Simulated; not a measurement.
An input (plane waves, PAW) for zincblende-structured PdSb that has something wrong with it:

```yaml
crystal:
  lattice:
    - [0.0, 2.9778418544, 2.9778418544]
    - [2.9778418544, 0.0, 2.9778418544]
    - [2.9778418544, 2.9778418544, 0.0]
  atoms:
    - { symbol: Pd, position: [0.0, 0.0, 0.0] }
    - { symbol: Sb, position: [0.25, 0.25, 0.25] }
basis:
  ecutwfc: "20 eV"
  ecutrho_ratio: 4
kpoints:
  mp_grid: { grid: [10, 10, 10] }
hamiltonian:
  xc: r2scan
scf:
  occupations: { method: gaussian, width: 0.05 }
  max_iter: 80
output:
  forces: true
  stress: true
```

Launched as:
```sh
dft run input.yaml --threads 2 --pin off --max-ram 2662MiB --backend cpu --events-out ev --progress --plain --runs-dir out
```

Problem. What is wrong with it?

Solution. A cutoff far too low. Against the sound input: basis.ecutwfc: 500 → "20 eV" (the cap on iterations is only a precaution).

What the program printed:

```
Error: inconsistent input (basis.ecutwfc, kpoints): the smallest per-k basis holds n_pw = 6 plane waves (k-point 30, counted from 0 among those solved) but the deck needs at least 18 band(s) per channel, and no run solves more bands than the smallest per-k basis has plane waves; raise basis.ecutwfc until the smallest per-k basis, which caps the automatic band count, holds at least 18 plane waves
```

The input was refused before any iteration. It ran for 0.12 s on 2 threads of Arm Neoverse V2, with other jobs on the host, peak memory 0.085 GiB. The run before the change (r²SCAN, 500 eV, 10×10×10 mesh) gave:

| run | P (GPa) | gap on the mesh (eV) | cell moment (μB) | largest force component (eV/Å) |
| --- | --- | --- | --- | --- |
| sound | 0.0 | metal | – | 0.000 |

The start was a prototype's sites filled with these elements. The Crystallography Open Database lists the compound in space group P63/mmc, so this is a trial structure.

Of that run: The cell is a metal with an odd number of electrons, and spin polarisation wasn't tried.
